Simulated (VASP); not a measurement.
Runs of VASP 6.6.1 on SnS. The structure is orthorhombic, space group Cmmm (No. 65). Conventional cell: a = 4.570 Å, b = 5.519 Å, c = 3.614 Å, α = 90.00°, β = 90.00°, γ = 90.00°. Sn (site symmetry mmm) is surrounded by 8 S at 2.91 to 3.30 Å. Around S (site symmetry mmm) lie 8 Sn at 2.91 to 3.30 Å. The cell was built by a generator and needn't be a form met in nature.

```tsv
task	level	spin	cell	k mesh	cutoff (eV)	gap on the mesh (eV)	pressure (GPa)	relaxed volume (Å³/atom)
relaxation of cell and atoms	revPBE	off	relaxed	8 × 8 × 7	600	none	0.0	24.39
relaxation of cell and atoms	RPBE	off	relaxed	8 × 8 × 7	600	none	0.0	(b)
band structure	revPBE	off	as given	8 × 8 × 7	520	-	(a)	-
band structure	PBEsol	SOC, no magnetisation	as given	6 × 6 × 5	520	-	-3.6	-
band structure	BLYP	off	as given	8 × 8 × 7	520	-	5.6	-
relaxation of cell and atoms	BLYP	off	relaxed	8 × 8 × 7	600	none	0.0	31.85
band structure	PW91	off	as given	8 × 8 × 7	520	-	0.4	-
```

Alike in all rows: potentials or basis VASP PAW PBE potentials, release 64 (Sn_d, S); smearing fermi-dirac 0.05 eV.

Task: Estimate the missing entries.

Result: (a) 1.6; (b) 24.86.

Caveats: the PAW data sets were made with another functional, which shifts forces and pressure a little; spin-orbit coupling is left out, which moves the levels of the heavy elements (some runs); the volume moved by over 15 % at a fixed basis, so the end points are rough (some runs).

A k mesh can miss the band edges, and rows without SOC leave out spin-orbit coupling on Sn.

A gap of «none» marks a metal or a gap under the smearing width.

Wall-clock times with 2 atoms in the input: BLYP band structure, 43 s; PW91 band structure, 48 s; revPBE band structure, 48 s; PBEsol band structure with spin-orbit coupling, 2.7 min; RPBE cell relaxation, 5.9 min; revPBE cell relaxation, 6.1 min; BLYP cell relaxation, 9.6 min. They ran on one MPI rank of Intel Xeon 6975P-C (Granite Rapids). Launch command of the longest: `mpirun -np 1 vasp_std > vasp.out`. This isn't a like-for-like benchmark. The hosts were shared, so the times are rough.
